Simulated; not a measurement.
**Al started in the widest void in zincblende AlP, 65 atoms, charge +3**

All numbers come from an electronic-structure code (PAW, plane waves, no spin–orbit coupling) at the single k point (¼, ¼, ¼) without its symmetry partners. The atoms were relaxed with PBEsol in a fixed cell; other functionals are single points on those atoms unless said otherwise. The valence top and gap of the host come from its small cell on a dense mesh, with the band extrema sought between the mesh points, lined up by the mean potential, PBEsol gap 1.45 eV, HSE06 gap 2.28 eV. The charge correction uses an assumed dielectric constant of 9.8.

Relaxed structure:

```
CELL_PARAMETERS angstrom
10.94000 0.00000 0.00000
0.00000 10.94000 0.00000
0.00000 0.00000 10.94000
ATOMIC_POSITIONS crystal
Al 0.99856 0.99876 0.99885
Al 0.99675 0.99697 0.49722
Al 0.99671 0.49711 0.99704
Al 0.00149 0.50165 0.50173
Al 0.49688 0.99691 0.99702
Al 0.50145 0.00169 0.50173
Al 0.50140 0.50162 0.00180
Al 0.51509 0.51535 0.51548
Al 0.24739 0.24760 0.00072
Al 0.23634 0.23656 0.51281
Al 0.25091 0.75221 0.99722
Al 0.24827 0.74885 0.50193
Al 0.75202 0.25114 0.99719
Al 0.74865 0.24848 0.50190
Al 0.75023 0.75043 0.99985
Al 0.75341 0.75363 0.49815
Al 0.24739 0.00063 0.24769
Al 0.25095 0.99715 0.75230
Al 0.23625 0.51274 0.23663
Al 0.24825 0.50185 0.74894
Al 0.75203 0.99707 0.25127
Al 0.75026 0.99973 0.75056
Al 0.74861 0.50178 0.24858
Al 0.75342 0.49802 0.75375
Al 0.00044 0.24759 0.24768
Al 0.99693 0.25119 0.75229
Al 0.99690 0.75221 0.25129
Al 0.99948 0.75049 0.75058
Al 0.51257 0.23643 0.23655
Al 0.50161 0.24849 0.74892
Al 0.50158 0.74881 0.24860
Al 0.49779 0.75364 0.75375
Al 0.37614 0.37626 0.37632
P 0.12348 0.12367 0.12374
P 0.11617 0.11639 0.63235
P 0.11610 0.63229 0.11645
P 0.12445 0.62586 0.62592
P 0.63214 0.11626 0.11639
P 0.62563 0.12470 0.62590
P 0.62559 0.62579 0.12480
P 0.63549 0.63571 0.63583
P 0.37433 0.37453 0.13284
P 0.37515 0.37539 0.61729
P 0.37461 0.87447 0.12711
P 0.37517 0.87527 0.62308
P 0.87427 0.37480 0.12711
P 0.87503 0.37538 0.62308
P 0.87475 0.87490 0.12491
P 0.87545 0.87567 0.62594
P 0.37435 0.13271 0.37463
P 0.37462 0.12704 0.87457
P 0.37514 0.61718 0.37549
P 0.37515 0.62300 0.87536
P 0.87429 0.12702 0.37488
P 0.87476 0.12485 0.87498
P 0.87501 0.62299 0.37546
P 0.87543 0.62589 0.87573
P 0.13250 0.37454 0.37465
P 0.12682 0.37483 0.87459
P 0.12682 0.87450 0.37490
P 0.12467 0.87494 0.87499
P 0.61695 0.37534 0.37546
P 0.62278 0.37536 0.87536
P 0.62279 0.87523 0.37544
P 0.62570 0.87564 0.87572
```

Chemical potentials μ are those of reference phases of the elements at zero temperature by the same functional (the usual solids, diamond for C, grey Sn, and the molecules H2, N2, O2, F2, Cl2, Br2 and S8).

| functional | E(defect) − E(host) − Σ nμ + q·E_VBM (eV) | monopole (eV) | alignment (eV) | formation energy at E_F = VBM (eV) | moment (μB) | wall time, shared host |
| --- | --- | --- | --- | --- | --- | --- |
| PBEsol | -0.76 | 1.71 | 0.11 | 1.06 | 0 (no spin) | 34 s on 7 threads of Neoverse-V2 (relaxation) |

Estimate the formation energy and moment that HSE06 gives on these atoms.

0.17 eV at E_F = VBM (-1.69 eV before the monopole term 1.71 eV and the alignment 0.15 eV), moment 0 (no spin).

How does the monopole term follow by hand for this cubic cell?

q²·α·e²/(4πε₀)/(2εL) with the Madelung constant α = 2.837 and e²/4πε₀ = 14.40 eV·Å: 9 × 2.837 × 14.40 / (2 × 9.8 × 10.940) = 1.71 eV.

HSE06 one-electron levels near the gap (the ten most localised at most), from the host's valence top, not corrected for the charge's images:

| level (eV) | spin | filling | atoms sharing it | element of the atom with most weight |
| --- | --- | --- | --- | --- |
| -0.09 | both | 2.00 | 48.6 | spread |
| -0.09 | both | 2.00 | 48.7 | spread |
| 1.67 | both | 0.00 | 15.9 | Al |

All elements are taken at their own reference at once; growth conditions shift these energies, within the limits that competing phases set.

One k point and a cell of this size can leave errors of several tenths of an eV in such numbers.
